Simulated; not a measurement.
A calculation with the unnamed code. Plane-wave DFT: natural occupations of the f shells on orthogonalised atomic orbitals at the end of the run, rising, by spin; atoms or cell relaxed as the task says.

```
cell
1.0
     7.4494    0.0000    0.0000
    -3.7247    6.4514    0.0000
     0.0000    0.0000    3.9831
Gd Rh Sn
3 3 3
Direct
  0.5920 0.0000 0.5000
  0.0000 0.5920 0.5000
  0.4080 0.4080 0.5000
  0.3333 0.6667 0.0000
  0.6667 0.3333 0.0000
  0.0000 0.0000 0.5000
  0.2480 0.0000 0.0000
  0.0000 0.2480 0.0000
  0.7520 0.7520 0.0000
```

Starting moments (μB): Gd number 1 7, Gd number 2 7, Gd number 3 7; others 0.

| quantity | value |
| --- | --- |
| cell charge | 0 e |
| spin | collinear |
| scf start | atoms |
| lower state search | off |
| functional | PBE |
| wave cutoff | 420 eV |
| k mesh | 3, 3, 4 |
| k shift | 0, 0, 0 mesh steps |
| gaussian smearing | 0.1 eV |
| task | single point |

Q: How are the f shells occupied at the end?

A: 

```json
{"shell atom": "1", "shell element": "Gd", "shell spin": "up", "shell occupation 1 (e)": "1", "shell occupation 2 (e)": "1", "shell occupation 3 (e)": "1", "shell occupation 4 (e)": "1", "shell occupation 5 (e)": "1", "shell occupation 6 (e)": "1", "shell occupation 7 (e)": "1"}
{"shell atom": "1", "shell element": "Gd", "shell spin": "down", "shell occupation 1 (e)": "0.01", "shell occupation 2 (e)": "0.02", "shell occupation 3 (e)": "0.02", "shell occupation 4 (e)": "0.02", "shell occupation 5 (e)": "0.02", "shell occupation 6 (e)": "0.03", "shell occupation 7 (e)": "0.03"}
{"shell atom": "2", "shell element": "Gd", "shell spin": "up", "shell occupation 1 (e)": "1", "shell occupation 2 (e)": "1", "shell occupation 3 (e)": "1", "shell occupation 4 (e)": "1", "shell occupation 5 (e)": "1", "shell occupation 6 (e)": "1", "shell occupation 7 (e)": "1"}
{"shell atom": "2", "shell element": "Gd", "shell spin": "down", "shell occupation 1 (e)": "0.01", "shell occupation 2 (e)": "0.02", "shell occupation 3 (e)": "0.02", "shell occupation 4 (e)": "0.02", "shell occupation 5 (e)": "0.02", "shell occupation 6 (e)": "0.03", "shell occupation 7 (e)": "0.03"}
{"shell atom": "3", "shell element": "Gd", "shell spin": "up", "shell occupation 1 (e)": "1", "shell occupation 2 (e)": "1", "shell occupation 3 (e)": "1", "shell occupation 4 (e)": "1", "shell occupation 5 (e)": "1", "shell occupation 6 (e)": "1", "shell occupation 7 (e)": "1"}
{"shell atom": "3", "shell element": "Gd", "shell spin": "down", "shell occupation 1 (e)": "0.01", "shell occupation 2 (e)": "0.02", "shell occupation 3 (e)": "0.02", "shell occupation 4 (e)": "0.02", "shell occupation 5 (e)": "0.02", "shell occupation 6 (e)": "0.03", "shell occupation 7 (e)": "0.03"}
```

Caveats: Gd without a U keeps its half-filled shell, but its 4f levels lie too near the Fermi level; coarse k mesh; occupations loosely converged; open f or d shells may hold a state above the lowest.

The PBE single point behind this (9 atoms in its input) took 10 s of wall time on 8 threads of Arm Neoverse V2, with a peak memory of 1.1 GiB. The command was `dft run input.yaml --threads 8 --pin off --max-ram 14336MiB --backend cpu --events-out ev --progress --plain --runs-dir out`. The host was shared with other jobs. The program was a development build.
